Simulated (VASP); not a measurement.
NaInTe:

```
Na In Te
1.0
     4.75348    0.00000    0.00000
    -2.37674    4.11663    0.00000
     0.00000    0.00000    4.96232
Na In Te
1 1 1
Direct
  0.00000 0.00000 0.50000
  0.66667 0.33333 0.50000
  0.33333 0.66667 0.00000
```

The cell was built by a generator and needn't be a form met in nature.

| Quantity | Value |
| --- | --- |
| Program | VASP 6.6.1 |
| Task | relaxation of cell and atoms |
| Functional | r2SCAN |
| Potentials or basis | VASP PAW PBE potentials, release 64 (Na_pv, In_d, Te) |
| Cutoff | 600 eV |
| k mesh | 7 × 7 × 6 |
| Occupations | methfessel-paxton, width 0.1 eV |
| Spin | no spin polarisation |

At the start: pressure -0.6 GPa; volume 32.37 Å³/atom.

**Question.** How do energy, volume and symmetry change on relaxing?

**Answer.** Over 8 steps the energy falls by 232.7 meV/atom and the volume is 30.32 Å³/atom (-6.3 %); space group P-6m2 (No. 187, to 0.05 Å).

The path:
```
step  energy change (eV)  largest force (eV/Å)  pressure (GPa)  volume (Å³)
   1              0.0000                0.0000           -0.59        97.10
   2             -0.5128                0.0000           -0.69        94.90
   3             -0.6792                0.0000           -0.46        92.75
   4             -0.6976                0.0000           -0.14        91.58
   5             -0.6977                0.0000           -0.19        91.74
   6             -0.6982                0.0000           -0.05        91.19
   7             -0.6982                0.0000           -0.03        91.11
   8             -0.6982                0.0000            0.01        90.96
```

Final structure:
```cif
data_structure
_symmetry_space_group_name_H-M 'P 1'
_symmetry_Int_Tables_number 1
_cell_length_a 5.0776
_cell_length_b 5.0776
_cell_length_c 4.0736
_cell_angle_alpha 90.000
_cell_angle_beta 90.000
_cell_angle_gamma 120.000
_cell_volume 90.96
loop_
_atom_site_label
_atom_site_type_symbol
_atom_site_fract_x
_atom_site_fract_y
_atom_site_fract_z
_atom_site_occupancy
Na1 Na 0.00000 0.00000 0.50000 1
In1 In 0.66667 0.33333 0.50000 1
Te1 Te 0.33333 0.66667 0.00000 1
```

Caveat: the PAW data sets were made with another functional, which shifts forces and pressure a little.

Time and hardware: the r2SCAN cell relaxation behind this (3 atoms in its input) needed 16 min of wall time on one MPI rank of Intel Xeon Platinum 8559C (Emerald Rapids). Launch command: `mpirun -np 1 vasp_std > vasp.out`. The host was shared, so the time is rough.
